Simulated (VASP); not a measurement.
# Settings for ZnH₂O: molecular dynamics at constant energy

ZnH₂O, molecule in box, 4 atoms in the cell. PBE, molecular dynamics; PAW potentials O, Zn, H (PBE set). VASP 6.6.1.

Wanted: spread of the conserved energy within 0.5 meV/atom.

Ensemble: NVE; Starting temperature (K): 300; Hydrogen mass (amu): natural.

POSCAR:
```
ZnH2O
1.0
   10.0000000000      0.0000000000      0.0000000000
    0.0000000000     13.0000000000      0.0000000000
    0.0000000000      0.0000000000     11.0000000000
O Zn H
1 1 2
Direct
    0.5357200000      0.4141000000      0.5662681800
    0.5046800000      0.5348384600      0.4965318200
    0.4668800000      0.3630153800      0.5619590900
    0.4878700000      0.6402153800      0.4399136400
```

## Time step (fs)

| Time step (fs) | Spread of the conserved energy (meV/atom) |
|---|---|
| 3 | 25742.00 |
| 2 | 28.11 |
| 1.5 | 3.33 |
| 1 | 1.38 |
| 0.75 | 0.79 |
| 0.5 | 0.36 |
| 0.25 (reference) | 0.10 |

Chosen: 0.5, the loosest value from which every tighter one stays within the tolerance.

## All choices together

| Input | Spread of the conserved energy (meV/atom) |
|---|---|
| chosen settings | 0.36 |
| reference settings throughout | 0.10 |

The tolerance is met.

## The input

INCAR:
```
SYSTEM = ZnH2O
ALGO = Normal
ANDERSEN_PROB = 0.0
EDIFF = 1E-6
ENCUT = 400
GGA = PE
IBRION = 0
ISIF = 0
ISMEAR = 0
ISYM = 0
LASPH = .True.
LCHARG = .False.
LREAL = Auto
LWAVE = .False.
MDALGO = 1
NCORE = 4
NELM = 60
NELMIN = 4
NSW = 80
POTIM = 0.5
PREC = Normal
RANDOM_SEED = 169804 0 0
SIGMA = 0.05
TEBEG = 300
```

KPOINTS:
```
k-points
0
Gamma
  1 1 1
```

Commands:
```
cat potpaw_PBE.64/O/POTCAR potpaw_PBE.64/Zn/POTCAR potpaw_PBE.64/H/POTCAR > POTCAR
mpirun -np 4 vasp_gam > vasp.out
```

Limits: 40 fs of 4 atoms are too short for converged averages; so short a run can't show a slow drift of the energy.

The chosen input took VASP 6.6.1 339 s on 4 cores (Intel Xeon Platinum 8275CL @ 3.00GHz (Skylake/Cascade Lake)), a shared host.
